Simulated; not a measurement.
Method: DFT PBE, scalar-relativistic, plane waves, PAW. All cells share a 420 eV cutoff and Γ-centred k meshes spaced at most about 0.3 Å⁻¹ (2π included). No spin polarisation.

All energies are static (0 K, no zero-point motion).

Task: Order these relaxed structures of ScI3 by energy, lowest first, with the energy over the lowest of them.
A. Space group Pm-3m (No. 221), cubic, a = 5.768 Å. Around Sc lie 6 I at 2.88 Å; I is surrounded by 2 Sc at 2.88 Å.
B. Space group Fm-3m (No. 225), cubic, a = 7.906 Å. Around Sc lie 8 I at 3.42 Å and 6 I at 3.95 Å; I on a site of symmetry -43m has 4 I at 3.42 Å, 4 Sc at 3.42 Å and 6 I at 3.95 Å; I on a site of symmetry m-3m is surrounded by 8 I at 3.42 Å and 6 Sc at 3.95 Å.

Result: A (0 meV/atom), B (720 meV/atom). Forms: A ReO3 type, Pm-3m; B BiF3 (D0_3) type, Fm-3m. Counting I atoms around Sc (those within 1.25 times the shortest such distance or 1.15 times the sum of covalent radii; a plus sign parts nearer from farther groups): A has Sc 6; B has Sc 8+6. Both come from invented guesses. Shaken at random and relaxed again, A falls into a cell with space group P4mm (No. 99), 9 meV/atom lower and the lowest form computed, so it is a saddle point or a shallow minimum.

These runs have no spin–orbit coupling, which can matter for I. Cells without such a test can be saddle points. Some structure types and database cells were kept out of the candidates from the start, so a known form may be missing.
